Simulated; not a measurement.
**WP2 in the CdI2-type structure**

Method: PBE, scalar-relativistic; no spin polarisation; PAW, 420 eV, Γ-centred 12×12×8 mesh, 0.05 eV Gaussian smearing; PAW files: the program's generated set soft_2.

```
W P
1.0
     3.13651    0.00000    0.00000
    -1.56825    2.71630    0.00000
     0.00000    0.00000    5.23366
W P
1 2
Direct
  0.00000 0.00000 0.00000
  0.33333 0.66667 0.32076
  0.66667 0.33333 0.67924
```

This is a trial structure; measured cells of the compound in the Crystallography Open Database are in space groups C2/m, Cmc21.

Cell and atoms are those of this level's equilibrium.

Path: Γ–M–K–Γ–A–L–H–A | L–M | H–K, with Γ = (0.000, 0.000, 0.000), M = (0.500, 0.000, 0.000), K = (0.333, 0.333, 0.000), A = (0.000, 0.000, 0.500), L = (0.500, 0.000, 0.500), H = (0.333, 0.333, 0.500) in reciprocal vectors of the calculation's cell.

Problem. Is it a metal or an insulator, and if it has a gap, where are the band edges on this path?

Solution. A metal: bands cross the Fermi level.

Bands as a text map, energy in eV from the Fermi level (dashes), each leg drawn with the same width:
```
  2.86 |*    * *****         *          *****   *  * **   *********     *  
  2.57 |  * * *               *        **              *                   
  2.29 | * *             *     *      *      *   **                ******  
  2.00 | **  *      ***     *   *             *      *                   **
  1.71 |   **      *   *  * *    *   *         *        *             *    
  1.43 |                   *      ***      **   *   *    ***         *     
  1.14 |          *                  *    ** *   ***    * ***      **      
  0.86 |  *             *             ****  * *  *    **    *              
  0.57 |         *                       *     **  * *       *             
  0.29 |*                  * ***             *      *         *            
  0.00 |-*-*----*--------*--*---*****---*----------------*----**-----------
 -0.29 |  * **                       *                  *       *          
 -0.57 |  **  **          **         ***      *         *      * **        
 -0.86 |    *              *                                    *          
 -1.14 |**** ***      *  *  ****               *     ***         **       *
 -1.43 |           *** **  *    *                   * **                 * 
 -1.71 |        * *       *           *         *  * *                  *  
 -2.00 |   ***   *               *   ***         *     **                  
 -2.29 |  **  ******     ****    *************** ****   *****   ****** *   
 -2.57 |**    *     **    *  **** *     *       *    ***     * **     ***  
 -2.86 |    **   *   *****  *      *   ***          *        **       *  **
 -3.14 |  *         *   *           *     ***        **  **** **           
 -3.43 |      *   **       *           *  *  *               *  *    *     
 -3.71 |   *                         **    *****   *  *** ***              
 -4.00 |         **      **          *          **  *   *        *  *      
 -4.29 |       **                   * *        *  *      *        **       
 -4.57 |         * *               *    *       *  *   *         *         
 -4.86 |    * *   *     **                       **                *       
        Γ      M      K      Γ      A      L      H      AL       MH      K
```

 Scalar-relativistic only: spin–orbit splittings of the heavy atoms' levels are missing.

Time and hardware: the PBE single point behind this (3 atoms in its input) needed 22 s on 2 threads of Arm Neoverse V1, with a peak memory of 0.48 GiB. The command was `dft run input.yaml --threads 2 --pin off --max-ram 2662MiB --backend cpu --events-out ev --progress --plain --runs-dir out`. The host was shared with other jobs. The program was a development build.
